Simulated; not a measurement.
Theory: DFT PBE, scalar-relativistic, plane waves, PAW, and for the lanthanide a 4f-in-core norm-conserving potential. All cells share a 770 eV cutoff and Γ-centred k meshes spaced at most about 0.3 Å⁻¹ (about 0.25 or finer for metals, 2π included). No spin polarisation.

All energies are static (0 K, no zero-point motion).

Question: Order these relaxed structures of ErTl₃Br by energy, lowest first, with the energy over the lowest of them.
A.

```
CELL_PARAMETERS angstrom
4.23571 0.00000 0.00000
0.00000 4.23571 0.00000
0.00000 0.00000 9.51750
ATOMIC_POSITIONS crystal
Er 0.00000 0.00000 0.00000
Tl 0.50000 0.50000 0.16990
Tl 0.50000 0.50000 0.83010
Tl 0.50000 0.50000 0.50000
Br 0.00000 0.00000 0.50000
```

B.

```
CELL_PARAMETERS angstrom
5.87445 0.00000 0.00000
0.00000 5.87445 0.00000
0.00000 0.00000 5.87445
ATOMIC_POSITIONS crystal
Er 0.00000 0.00000 0.00000
Tl 0.50000 0.00000 0.50000
Tl 0.00000 0.50000 0.50000
Tl 0.50000 0.50000 0.00000
Br 0.50000 0.50000 0.50000
```

C.

```
CELL_PARAMETERS angstrom
3.26036 1.88237 5.44645
-3.26036 1.88237 5.44645
0.00000 -3.76474 5.44645
ATOMIC_POSITIONS crystal
Er 0.50000 0.50000 0.50000
Tl 0.00000 0.00000 0.50000
Tl 0.50000 0.00000 0.00000
Tl 0.00000 0.50000 0.00000
Br 0.00000 0.00000 0.00000
```

Answer: A (0 meV/atom), C (89 meV/atom), B (385 meV/atom). Forms: A P4/mmm; C R-3m; B antiperovskite type, Pm-3m. Counting Er or Tl atoms around Br (for each partner element, those within 1.25 times its shortest distance or 1.15 times the sum of covalent radii, where it is the nearest in units of that sum or under 1.3; the shortest distance is added where it exceeds 1.18 times the sum of covalent radii): A has Br 4; C has Br 6 from 3.3 Å; B has Br 6. All come from invented guesses.

These runs have no spin–orbit coupling, which can matter for Tl. Cells relaxed within their symmetry can be saddle points. Some types were kept out of the candidates beforehand, so the set may lack a known form.

The lanthanide is trivalent by construction, without f bands, f moments or other valences.
